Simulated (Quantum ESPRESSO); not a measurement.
## TiCl2: single point with PBE+U

The system is TiCl2.

```xyz
3
Lattice="3.3621 -2.0610 0.0000 3.3621 2.0610 0.0000 -0.0033 0.0000 4.7412" Properties=species:S:1:pos:R:3 pbc="T T T"
Ti    0.0000    0.0000    0.0000
Cl    4.6246    0.0000    1.3697
Cl    2.0962    0.0000    3.3715
```

The cell comes from a database or a generator and needn't be the stable form of this composition.

```json
{
 "Program": "Quantum ESPRESSO 7.5",
 "Task": "single point",
 "Functional": "PBE",
 "Potentials or basis": "JTH 2.0 PBE",
 "Cutoff": "490 eV",
 "Density cutoff": "2939 eV",
 "k mesh": "3 × 3 × 2",
 "Occupations": "gaussian, width 0.05 eV",
 "Spin": "no spin polarisation",
 "Hubbard terms": "Ti d U = 3 eV"
}
```

| Item | Value |
| --- | --- |
| Largest force | 1.432 eV/Å |
| Band gap on the k mesh | 1.06 eV, indirect (least direct gap 1.16 eV) |

Forces in eV/Å, atoms in the order of the input:
```
Ti   0.000  0.000  0.000
Cl  -0.369  0.000 -1.384
Cl   0.369  0.000  1.384
```

Levels at points of the mesh, in eV from the valence-band top:
```
            k point  band 11  band 12  band 13  band 14  band 15  band 16
 (0.00, 0.00, 0.00)    -3.27    -2.80    -0.15     1.24     1.37     1.50
(0.00, 0.00, -0.50)    -4.21    -4.18    -0.30     1.31     1.35     2.12
```

Eigenvalues of the final occupation matrices:
| site | spin | trace | eigenvalues |
| --- | --- | --- | --- |
| Ti 1 3d | each | 1.34 | 0.05 0.06 0.11 0.18 0.95 |

It took 87 s on 1 thread of Arm Neoverse V2, with other jobs on the host, peak memory 0.14 GiB.

Caveat: the k mesh is coarse (spacing up to 0.66 Å⁻¹), so the values aren't converged; an odd mesh through Γ misses points on the zone boundary, where band edges often lie; forces of over 1 eV/Å show positions far from the minimum, so gaps and moduli don't describe the material at rest.
